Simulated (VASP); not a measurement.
# Band-edge properties of Te2Mo (P-6m2), part 2 of 11

The runs below take Te2Mo at its given cell and follow the band edges through several levels. The start is a computed cell from the Materials Project.

VASP 6.6.1, plane waves and PAW; the level of theory is named at each step.

So far: The starting structure; Relaxation of the atoms.

### 3. Bands on a dense mesh

Level of this step: LDA; plane waves and PAW (Te, Mo_sv) (VASP).

A dense even mesh and a path are solved together, since either alone can miss a band edge.

INCAR reads:

```
SYSTEM = Te2Mo
PREC = Accurate
ENCUT = 400
EDIFF = 1E-06
NELM = 100
ISMEAR = 0
SIGMA = 0.02
LREAL = .FALSE.
ALGO = Normal
GGA = CA
NBANDS = 26
LORBIT = 11
LWAVE = .FALSE.
LCHARG = .FALSE.
KPAR = 4
ISIF = 2
```

POSCAR reads:

```
Te2Mo
1.0
    3.5602327790      0.0000000000      0.0000000000
   -1.7801163900      3.0832520300      0.0000000000
    0.0000000000      0.0000000000     17.5240580000
Te Mo
2 1
Direct
    0.3333333330      0.6666666670      0.8993648990
    0.3333333330      0.6666666670      0.1006351010
    0.0000000000      0.0000000000      0.0000000000
```

KPOINTS reads:

```
Automatic mesh
0
Gamma
12 12 4
0 0 0
```

KPOINTS_OPT reads:

```
Line mode
24
Line-mode
Reciprocal
  0.00000000   0.00000000   0.00000000 GAMMA
  0.50000000   0.00000000   0.00000000 M

  0.50000000   0.00000000   0.00000000 M
  0.33333333   0.33333333   0.00000000 K

  0.33333333   0.33333333   0.00000000 K
  0.00000000   0.00000000   0.00000000 GAMMA

  0.00000000   0.00000000   0.00000000 GAMMA
  0.00000000   0.00000000   0.50000000 A

  0.00000000   0.00000000   0.50000000 A
  0.50000000   0.00000000   0.50000000 L

  0.50000000   0.00000000   0.50000000 L
  0.33333333   0.33333333   0.50000000 H

  0.33333333   0.33333333   0.50000000 H
  0.00000000   0.00000000   0.50000000 A

  0.50000000   0.00000000   0.50000000 L
  0.50000000   0.00000000   0.00000000 M

  0.33333333   0.33333333   0.00000000 K
  0.33333333   0.33333333   0.50000000 H
```

The projector-augmented-wave data sets are Te and Mo_sv (LDA family, release 64).

The run is started by

```
> mpirun -np 4 vasp_std
```

Output:

```text
[... set-up lines as in an earlier step ...]
 entering main loop
       N       E                     dE             d eps       ncg     rms          rms(c)
DAV:   1     0.108046557065E+03    0.10805E+03   -0.10168E+04  3812   0.663E+02
DAV:   2    -0.145703280520E+02   -0.12262E+03   -0.11730E+03  3736   0.172E+02
DAV:   3    -0.209634570248E+02   -0.63931E+01   -0.63315E+01  3644   0.325E+01
DAV:   4    -0.211445487441E+02   -0.18109E+00   -0.18104E+00  4084   0.560E+00
DAV:   5    -0.211471669901E+02   -0.26182E-02   -0.26181E-02  3800   0.736E-01    0.155E+01
DAV:   6    -0.207076693295E+02    0.43950E+00   -0.39526E+00  3124   0.966E+00    0.630E+00
DAV:   7    -0.206408291891E+02    0.66840E-01   -0.34332E+00  3240   0.783E+00    0.460E+00
DAV:   8    -0.204229656566E+02    0.21786E+00   -0.94982E-01  3278   0.436E+00    0.971E-01
DAV:   9    -0.204214024117E+02    0.15632E-02   -0.38816E-02  3612   0.831E-01    0.557E-01
DAV:  10    -0.204201194593E+02    0.12830E-02   -0.74761E-03  3448   0.452E-01    0.107E-01
DAV:  11    -0.204202297620E+02   -0.11030E-03   -0.34141E-04  3618   0.880E-02    0.782E-02
DAV:  12    -0.204204281082E+02   -0.19835E-03   -0.74013E-05  3332   0.344E-02    0.771E-02
DAV:  13    -0.204205681243E+02   -0.14002E-03   -0.20051E-04  3198   0.630E-02    0.372E-02
DAV:  14    -0.204206668689E+02   -0.98745E-04   -0.99619E-06  3204   0.121E-02    0.156E-02
DAV:  15    -0.204207537193E+02   -0.86850E-04   -0.38879E-05  3060   0.165E-02    0.771E-03
DAV:  16    -0.204208021164E+02   -0.48397E-04   -0.23224E-06  3150   0.581E-03    0.328E-03
DAV:  17    -0.204208619119E+02   -0.59795E-04   -0.24806E-06  3152   0.434E-03    0.585E-03
DAV:  18    -0.204209010156E+02   -0.39104E-04   -0.12456E-06  2884   0.352E-03    0.183E-03
DAV:  19    -0.204209095645E+02   -0.85488E-05   -0.13352E-07  2668   0.108E-03    0.735E-04
DAV:  20    -0.204209136836E+02   -0.41192E-05   -0.87269E-08  2590   0.753E-04    0.858E-04
DAV:  21    -0.204209143306E+02   -0.64698E-06   -0.98697E-09  2418   0.283E-04
   1 F= -.20420914E+02 E0= -.20420914E+02  d E =-.154653E-64
 Start KPOINTS_OPT (optional k-point list driver)
k-point batch [1-57\216]
       N       E                     dE             ncg
DAV:   1    -0.164924916064E+05   -0.51285E+05     3868
DAV:   2    -0.230319893842E+05   -0.65395E+04     3772
DAV:   3    -0.233696903126E+05   -0.33770E+03     3546
DAV:   4    -0.233789079016E+05   -0.92176E+01     4130
DAV:   5    -0.233790268716E+05   -0.11897E+00     3724
DAV:   6    -0.233790316506E+05   -0.47789E-02     4166
DAV:   7    -0.233790318021E+05   -0.15154E-03     3718
DAV:   8    -0.233790318104E+05   -0.83103E-05     3110
DAV:   9    -0.233790318109E+05   -0.43845E-06     2230
[...]
k-point batch [172-216\216]
       N       E                     dE             ncg
DAV:   1    -0.104248107113E+05   -0.49827E+05     3052
DAV:   2    -0.152594975857E+05   -0.48347E+04     2986
DAV:   3    -0.155133421308E+05   -0.25384E+03     2818
DAV:   4    -0.155201974806E+05   -0.68553E+01     3210
DAV:   5    -0.155202826755E+05   -0.85195E-01     2894
DAV:   6    -0.155202861423E+05   -0.34668E-02     3272
DAV:   7    -0.155202862741E+05   -0.13180E-03     2922
DAV:   8    -0.155202862813E+05   -0.72504E-05     2428
DAV:   9    -0.155202862817E+05   -0.36961E-06     1802
```

The job ended after 1.9 min (4 MPI ranks of Intel Xeon Platinum 8488C (Sapphire Rapids), shared host; peak memory 1.6 GiB).

OUTCAR, selected parts (step 3):

```text
The static configuration has the point symmetry D_3h.

 Found     57 irreducible k-points:

   k-points           NKPTS =     57   k-points in BZ     NKDIM =     57   number of bands    NBANDS=     26

   NELECT =      26.0000    total number of electrons

 E-fermi :   0.0531

 k-point     1 :       0.0000    0.0000    0.0000
  band No.  band energies     occupation
    ...
      9      -1.9517      2.00000
     10      -1.6796      2.00000
     11      -1.1185      2.00000
     12      -1.1185      2.00000
     13      -0.4728      2.00000
     14       2.9286      0.00000
     15       2.9286      0.00000
     16       3.2569      0.00000
     17       3.2569      0.00000
     18       4.2643      0.00000
    ...

 k-point     2 :       0.0833   -0.0000    0.0000
  band No.  band energies     occupation
    ...
      9      -1.9507      2.00000
     10      -1.8731      2.00000
     11      -1.2448      2.00000
     12      -0.9359      2.00000
     13      -0.4904      2.00000
     14       2.5509      0.00000
     15       2.7154      0.00000
     16       3.0221      0.00000
     17       3.0497      0.00000
     18       4.4444      0.00000
    ...

  Total       -1.9710386     -1.9710386     -0.0863176      0.0000000     -0.0000000      0.0000000
  in kB      -16.4166146    -16.4166146     -0.7189319      0.0000000     -0.0000000      0.0000000
  external PRESSURE =     -11.1840537 kB  Pullay stress =       0.0000000 kB

 POSITION                                       TOTAL-FORCE (eV/Angst)
 -----------------------------------------------------------------------------------
     -0.00000      2.05550     15.76052         0.000000      0.000000     -0.000278
     -0.00000      2.05550      1.76354        -0.000000      0.000000      0.000278
      0.00000      0.00000      0.00000         0.000000     -0.000000     -0.000000
 -----------------------------------------------------------------------------------
    total drift:                                0.000001     -0.000001     -0.000000

  FREE ENERGIE OF THE ION-ELECTRON SYSTEM (eV)
  ---------------------------------------------------
  free  energy   TOTEN  =       -20.4209143306 eV

  energy  without entropy=      -20.4209143306  energy(sigma->0) =      -20.42091433

[... 6 parts as in an earlier step ...]

[... 7 further parts left out ...]
```

This step gave:

```yaml
scf_cycles: 21
bands: 26
irreducible_k_points: 57
fermi_energy: 0.0531 eV
pressure: -1.118 GPa
least_gap_on_mesh_and_path: 1.014 eV
least_direct_gap_on_mesh_and_path: 1.014 eV
valence_top_at_k: 0.3333, 0.3333, 0
conduction_bottom_at_k: 0.3333, 0.3333, 0
least_direct_gap_at_k: 0.3333, 0.3333, 0
```

The electronic bands at the labelled points (eV, zero at the valence-band top; v1 is the highest filled band, c1 the lowest empty one):

```csv
point,v4,v3,v2,v1,c1,c2,c3,c4
Γ,-1.50,-0.93,-0.93,-0.29,3.11,3.11,3.44,3.44
0.48 of the way,-1.69,-1.18,-0.91,-0.65,1.67,2.28,2.29,3.60
M,-2.34,-1.43,-0.66,-0.36,1.39,1.75,3.41,3.84
0.52 of the way,-2.64,-2.12,-1.43,-0.19,1.34,2.06,2.56,3.81
K,-2.87,-2.79,-1.55,0.00,1.01,2.07,2.59,4.15
0.52 of the way,-2.36,-1.44,-0.62,-0.58,1.49,1.92,2.03,3.59
Γ,-1.50,-0.93,-0.93,-0.29,3.11,3.11,3.44,3.44
0.48 of the way,-1.50,-0.93,-0.93,-0.29,3.11,3.11,3.44,3.44
A,-1.50,-0.93,-0.93,-0.29,3.11,3.11,3.44,3.44
0.48 of the way,-1.69,-1.18,-0.91,-0.65,1.67,2.28,2.29,3.60
L,-2.34,-1.43,-0.66,-0.36,1.39,1.75,3.41,3.84
0.52 of the way,-2.64,-2.12,-1.43,-0.19,1.34,2.06,2.56,3.81
H,-2.87,-2.79,-1.55,0.00,1.01,2.07,2.59,4.15
0.52 of the way,-2.36,-1.44,-0.62,-0.58,1.49,1.92,2.03,3.58
A,-1.50,-0.93,-0.93,-0.29,3.11,3.11,3.44,3.44
jump to L,-2.34,-1.43,-0.66,-0.36,1.39,1.75,3.41,3.84
0.52 of the way,-2.34,-1.43,-0.66,-0.36,1.39,1.75,3.41,3.84
M,-2.34,-1.43,-0.66,-0.36,1.39,1.75,3.41,3.84
jump to K,-2.87,-2.79,-1.55,0.00,1.01,2.07,2.59,4.15
0.48 of the way,-2.87,-2.79,-1.55,0.00,1.01,2.07,2.59,4.15
H,-2.87,-2.79,-1.55,0.00,1.01,2.07,2.59,4.15
```

Of the projections kept (Te, Mo), the largest for each band there; the rest of the weight can lie on other orbitals:

```csv
point,v4,v3,v2,v1,c1,c2,c3,c4
Γ,Te 0.94,Mo 0.76,Mo 0.76,Mo 0.86,Te 0.73,Te 0.73,Te 0.69,Te 0.69
M,Mo 0.62,Te 0.60,Mo 0.72,Te 0.76,Mo 0.93,Mo 0.94,Mo 0.58,Mo 0.54
K,Te 0.65,Te 0.90,Te 0.52,Mo 0.88,Mo 0.94,Mo 0.77,Mo 0.84,Mo 0.65
Γ,Te 0.94,Mo 0.76,Mo 0.76,Mo 0.86,Te 0.73,Te 0.73,Te 0.69,Te 0.69
A,Te 0.94,Mo 0.76,Mo 0.76,Mo 0.86,Te 0.73,Te 0.73,Te 0.69,Te 0.69
L,Mo 0.62,Te 0.60,Mo 0.72,Te 0.76,Mo 0.93,Mo 0.94,Mo 0.58,Mo 0.54
```

On this path the gap is direct, 1.01 eV, with the valence top at K and the conduction bottom at K.

### 4. Effective masses

Masses follow from the curvature at each edge; two step lengths test the parabola and the numerical noise.

INCAR reads:

```
SYSTEM = Te2Mo
PREC = Accurate
ENCUT = 400
EDIFF = 1E-08
NELM = 100
ISMEAR = 0
SIGMA = 0.02
LREAL = .FALSE.
ALGO = Normal
GGA = CA
NBANDS = 19
LORBIT = 11
LWAVE = .FALSE.
LCHARG = .FALSE.
KPAR = 4
```

POSCAR is that of step 3.

KPOINTS reads:

```
Automatic mesh
0
Gamma
10 10 2
0 0 0
```

KPOINTS_OPT reads:

```
points round the band edges
26
Reciprocal
  0.3333333300   0.3333333300   0.0000000000 1
  0.3333333300   0.3333333300   0.0000000000 1
  0.3288003008   0.3355998446   0.0000000000 1
  0.3378663592   0.3310668154   0.0000000000 1
  0.3333333300   0.3294076116   0.0000000000 1
  0.3333333300   0.3372590484   0.0000000000 1
  0.3333333300   0.3333333300  -0.0223123236 1
  0.3333333300   0.3333333300   0.0223123236 1
  0.3163344706   0.3418327597   0.0000000000 1
  0.3503321894   0.3248339003   0.0000000000 1
  0.3333333300   0.3186118860   0.0000000000 1
  0.3333333300   0.3480547740   0.0000000000 1
  0.3333333300   0.3333333300  -0.0836712136 1
  0.3333333300   0.3333333300   0.0836712136 1
  0.3288003008   0.3355998446   0.0000000000 1
  0.3378663592   0.3310668154   0.0000000000 1
  0.3333333300   0.3294076116   0.0000000000 1
  0.3333333300   0.3372590484   0.0000000000 1
  0.3333333300   0.3333333300  -0.0223123236 1
  0.3333333300   0.3333333300   0.0223123236 1
  0.3163344706   0.3418327597   0.0000000000 1
  0.3503321894   0.3248339003   0.0000000000 1
  0.3333333300   0.3186118860   0.0000000000 1
  0.3333333300   0.3480547740   0.0000000000 1
  0.3333333300   0.3333333300  -0.0836712136 1
  0.3333333300   0.3333333300   0.0836712136 1
```

The run is started by

```
> mpirun -np 4 vasp_std
```

Output:

```text
[... set-up lines as in an earlier step ...]
 entering main loop
       N       E                     dE             d eps       ncg     rms          rms(c)
DAV:   1     0.109840028371E+03    0.10984E+03   -0.10546E+04  1496   0.907E+02
DAV:   2    -0.142615579667E+02   -0.12410E+03   -0.12134E+03  1428   0.211E+02
DAV:   3    -0.209827901551E+02   -0.67212E+01   -0.66715E+01  1392   0.410E+01
DAV:   4    -0.211457475443E+02   -0.16296E+00   -0.16266E+00  1517   0.661E+00
DAV:   5    -0.211473362764E+02   -0.15887E-02   -0.15887E-02  1414   0.703E-01    0.156E+01
DAV:   6    -0.207079263678E+02    0.43941E+00   -0.46749E+00  1135   0.132E+01    0.613E+00
DAV:   7    -0.206376009635E+02    0.70325E-01   -0.40439E+00  1173   0.107E+01    0.461E+00
DAV:   8    -0.204240265704E+02    0.21357E+00   -0.96612E-01  1197   0.564E+00    0.128E+00
DAV:   9    -0.204238306624E+02    0.19591E-03   -0.75096E-02  1326   0.150E+00    0.693E-01
DAV:  10    -0.204201598749E+02    0.36708E-02   -0.21360E-02  1196   0.945E-01    0.133E-01
DAV:  11    -0.204203371192E+02   -0.17724E-03   -0.76769E-04  1322   0.174E-01    0.785E-02
DAV:  12    -0.204204971176E+02   -0.16000E-03   -0.68465E-05  1230   0.444E-02    0.641E-02
DAV:  13    -0.204206699848E+02   -0.17287E-03   -0.47225E-04  1108   0.120E-01    0.564E-02
DAV:  14    -0.204207427818E+02   -0.72797E-04   -0.20724E-05  1297   0.218E-02    0.382E-02
DAV:  15    -0.204208249868E+02   -0.82205E-04   -0.57292E-05  1088   0.360E-02    0.531E-03
DAV:  16    -0.204208683776E+02   -0.43391E-04   -0.62336E-06  1263   0.804E-03    0.286E-03
DAV:  17    -0.204209291375E+02   -0.60760E-04   -0.41615E-06  1197   0.506E-03    0.495E-03
DAV:  18    -0.204209702254E+02   -0.41088E-04   -0.19015E-06  1200   0.404E-03    0.318E-03
DAV:  19    -0.204209797956E+02   -0.95702E-05   -0.33943E-07  1286   0.282E-03    0.449E-04
DAV:  20    -0.204209840843E+02   -0.42887E-05   -0.18757E-07  1119   0.145E-03    0.118E-03
DAV:  21    -0.204209848067E+02   -0.72239E-06   -0.21380E-08  1080   0.466E-04    0.436E-04
DAV:  22    -0.204209849112E+02   -0.10454E-06   -0.35357E-09   875   0.311E-04    0.164E-04
DAV:  23    -0.204209849497E+02   -0.38491E-07   -0.15984E-09   853   0.159E-04    0.400E-05
DAV:  24    -0.204209849518E+02   -0.21296E-08   -0.44163E-11   708   0.476E-05
   1 F= -.20420985E+02 E0= -.20420985E+02  d E =-.277339E-27
 Start KPOINTS_OPT (optional k-point list driver)
k-point batch [1-26\26]
       N       E                     dE             ncg
DAV:   1    -0.766306544661E+04   -0.29630E+05     1396
DAV:   2    -0.105513999783E+05   -0.28883E+04     1351
DAV:   3    -0.107023763959E+05   -0.15098E+03     1273
DAV:   4    -0.107058357088E+05   -0.34593E+01     1372
DAV:   5    -0.107058627479E+05   -0.27039E-01     1191
DAV:   6    -0.107058632694E+05   -0.52149E-03     1396
DAV:   7    -0.107058632724E+05   -0.29949E-05     1194
DAV:   8    -0.107058632725E+05   -0.73316E-07     1372
DAV:   9    -0.107058632725E+05   -0.54570E-09      930
```

Wall time 27 s (4 MPI ranks); peak memory 1.1 GiB; 1.7 min of CPU time.

From OUTCAR (step 4):

```text
The static configuration has the point symmetry D_3h.

 Found     28 irreducible k-points:

   NELECT =      26.0000    total number of electrons

 E-fermi :  -0.1182

 k-point     1 :       0.0000    0.0000    0.0000
  band No.  band energies     occupation
    ...
      9      -1.9517      2.00000
     10      -1.6796      2.00000
     11      -1.1184      2.00000
     12      -1.1184      2.00000
     13      -0.4727      2.00000
     14       2.9286      0.00000
     15       2.9286      0.00000
     16       3.2569      0.00000
     17       3.2569      0.00000
     18       4.2659      0.00000
    ...

 k-point     2 :       0.1000   -0.0000    0.0000
  band No.  band energies     occupation
    ...
      9      -2.0381      2.00000
     10      -1.8391      2.00000
     11      -1.2961      2.00000
     12      -0.8963      2.00000
     13      -0.5013      2.00000
     14       2.4300      0.00000
     15       2.5434      0.00000
     16       2.9675      0.00000
     17       3.0589      0.00000
     18       4.5012      0.00000
    ...

  Total       -1.9709095     -1.9709095     -0.0871697      0.0000000     -0.0000000      0.0000000
  in kB      -16.4155393    -16.4155393     -0.7260293      0.0000000     -0.0000000      0.0000000
  external PRESSURE =     -11.1857026 kB  Pullay stress =       0.0000000 kB

 POSITION                                       TOTAL-FORCE (eV/Angst)
 -----------------------------------------------------------------------------------
     -0.00000      2.05550     15.76052        -0.000000      0.000000      0.000029
     -0.00000      2.05550      1.76354        -0.000000      0.000000     -0.000029
      0.00000      0.00000      0.00000         0.000000      0.000000      0.000000
 -----------------------------------------------------------------------------------
    total drift:                                0.000001     -0.000001     -0.000000

  FREE ENERGIE OF THE ION-ELECTRON SYSTEM (eV)
  ---------------------------------------------------
  free  energy   TOTEN  =       -20.4209849518 eV

  energy  without entropy=      -20.4209849518  energy(sigma->0) =      -20.42098495

[... 9 parts as in an earlier step ...]

[... 5 further parts left out ...]
```

This step gave:

| Property | Result |
| --- | --- |
| SCF cycles | 24 |
| bands | 19 |
| irreducible k-points | 28 |
| Fermi energy | -0.1182 eV |
| pressure | -1.119 GPa |

Central differences; holes have negative curvature; an empty entry is left where the two steps give masses of opposite sign or over threefold apart, as a crossing or noise of an meV at the edge does, or a mass over 50. Effective masses along the Cartesian axes:

```csv
edge,band from the gap,direction,step (Å⁻¹),mass (electron masses)
VBM,-1,x,0.008,-0.6072
VBM,-1,y,0.008,-0.6069
VBM,-1,z,0.008,-
VBM,-1,x,0.03,-0.6097
VBM,-1,y,0.03,-0.6096
VBM,-1,z,0.03,-
CBM,1,x,0.008,0.4604
CBM,1,y,0.008,0.4604
CBM,1,z,0.008,-
CBM,1,x,0.03,0.4644
CBM,1,y,0.03,0.4644
CBM,1,z,0.03,-
```

[end of part 2 of 11]

[Lines on the potential files, build, host, timing and source positions are cut from VASP's logs without a mark.]

[Logs are printed without paths, hosts, clocks, repeated set-up lines and the standing remarks that a program may print on its own settings, such as how far it seeks lower states.]

[Hosts, paths, dates, database ids (printed as entryN), source tags and the programs' standing remarks are cut or masked in the printed files.]

[In band tables of VASP the shares of atoms and orbitals are scaled to a sum of 1 inside the atoms' spheres.]

[Gaps and slopes under strain along one axis are those of the sampled path and mesh points; where strain splits equal valleys, another of them can be the edge.]
